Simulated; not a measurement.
# 5 guesses for CdS5 and where they end

Theory: DFT PBE, scalar-relativistic, plane waves, PAW. Settings: cutoff 420 eV, Γ-centred meshes spaced at most about 0.3 Å⁻¹, and about 0.25 Å⁻¹ or finer for metals (2π included), Gaussian smearing. No spin polarisation in the final relaxations.

Each guess was relaxed in cell and atoms at zero pressure, within the symmetry of its start. Temperature and zero-point effects are left out. Coordination counts S atoms around Cd (those within 1.25 times the shortest such distance or 1.15 times the sum of covalent radii; a plus sign parts nearer from farther groups; the shortest distance is added where it is long for a bond).

```
guess    made from  start group  V start (Å³/atom)  end group  V end (Å³/atom)  coordination at the end  gap on mesh (eV)  E over the lowest end (meV/atom)
    1  random cell       P6/mmm               24.7     P6/mmm             21.8                     Cd 2                 0                                 0
    2   TmCu5 type        F-43m               22.3      F-43m             18.4         Cd 16 from 3.2 Å                 0                               621
    3   LaCo5 type       P6/mmm               25.5     P6/mmm             20.5         Cd 18 from 3.7 Å                 0                               306
    4    YMg5 type        P-62m               31.6          ?                ?                        ?                 ?                                 ?
    5  random cell       P6/mmm               24.4     P6/mmm             25.0      Cd 12+12 from 4.3 Å                 0                               133
```

Guess 4 as it starts:

Space group P-62m (No. 189). a = 6.243 Å, b = 6.243 Å, c = 5.610 Å, α = 90.00°, β = 90.00°, γ = 120.00°
| atom | site | symmetry | x | y | z |
| --- | --- | --- | --- | --- | --- |
| Cd | 1b | -62m | 0.0000 | 0.0000 | 0.5000 |
| S | 3f | m2m | 0.0000 | 0.6383 | 0.0000 |
| S | 2d | -6.. | 0.6667 | 0.3333 | 0.5000 |

**Question.** Fill in the missing row: what does this guess relax into, and where does it rank?

**Answer.** It ends in space group P-62m (No. 189), with a = 6.100 Å, c = 3.484 Å, 18.7 Å³/atom and no gap. It lies 221 meV/atom over the lowest end, above guess 5 and below guess 3. Counting S atoms around Cd, this end has Cd 6+6 and the lowest (guess 1) has Cd 2. The lowest (guess 1) holds S–S pairs (shortest 1.93 Å); in this end the shortest S–S distance is 2.60 Å, near bonding range too.

```cif
data_structure
_symmetry_space_group_name_H-M 'P-62m'
_symmetry_Int_Tables_number 189
_cell_length_a 6.0999
_cell_length_b 6.0999
_cell_length_c 3.4841
_cell_angle_alpha 90.000
_cell_angle_beta 90.000
_cell_angle_gamma 120.000
_cell_volume 112.27
loop_
_atom_site_label
_atom_site_type_symbol
_atom_site_symmetry_multiplicity
_atom_site_Wyckoff_symbol
_atom_site_fract_x
_atom_site_fract_y
_atom_site_fract_z
_atom_site_occupancy
Cd1 Cd 1 b 0.00000 0.00000 0.50000 1
S1 S 3 f 0.00000 0.62768 0.00000 1
S2 S 2 d 0.66667 0.33333 0.50000 1
```

Formation energies are uncorrected and refer to the elements' standard structures at the same level.

**Question.** Is the lowest end bound against the elements?

**Answer.** No: its formation energy is +0.30 eV/atom. A positive value: parting into the elements would lower its energy.

No dispersion correction is applied, so the spacing and binding between layers, chains or molecules are poorly described (P6/mmm at 21.8 Å³/atom), and this can change margins and order among such cells. A magnetic state wasn't ruled out in cells without spin, among them F-43m. The reference form of S is held partly by dispersion forces, which this level lacks. Cells relaxed within their symmetry can be saddle points. A lower structure may well exist outside this small set. Some types were kept out of the candidates beforehand, so the set may lack a known form.

Cadmium contact alone does not set the order: guess 5, where the nearest S atoms are 4.3 Å from Cd, lies below guess 4 and far below guess 2, despite their closer contacts. Sulfur's preference for a few short, directional covalent bonds probably matters more. The lowest end has such S–S pairs, while the intermetallic prototypes impose crowded packings suited to metallic bonding.

The absence of a gap in every end is chemically suspicious. Cd(II) with a pentasulfide chain would be a closed-shell arrangement, with the chain ends carrying the negative charge. The high symmetries retained here probably prevent such chains from forming and leave sulfur p bands partly filled, so the results do not establish metallicity as a property of the composition.

Nor does the positive formation energy mean that cadmium and sulfur fail to bind. CdS is a well-known, strongly bound semiconductor with tetrahedral Cd, and CdS plus excess sulfur is the natural competitor at this composition. That mixture, rather than the separate elements, is the relevant test for any better CdS5 candidate.

Time and hardware: 5 of the runs behind this (PBE cell relaxation; inputs of 6 atoms) took 39 s to 2 min of wall time each (median 72 s), on one thread of Arm Neoverse V1. Launch command: `dft run input.yaml --threads 1 --pin off --max-ram 2560MiB --backend cpu --events-out ev --progress --plain --runs-dir out`. The hosts were shared, so the times are rough. The program was a development build.
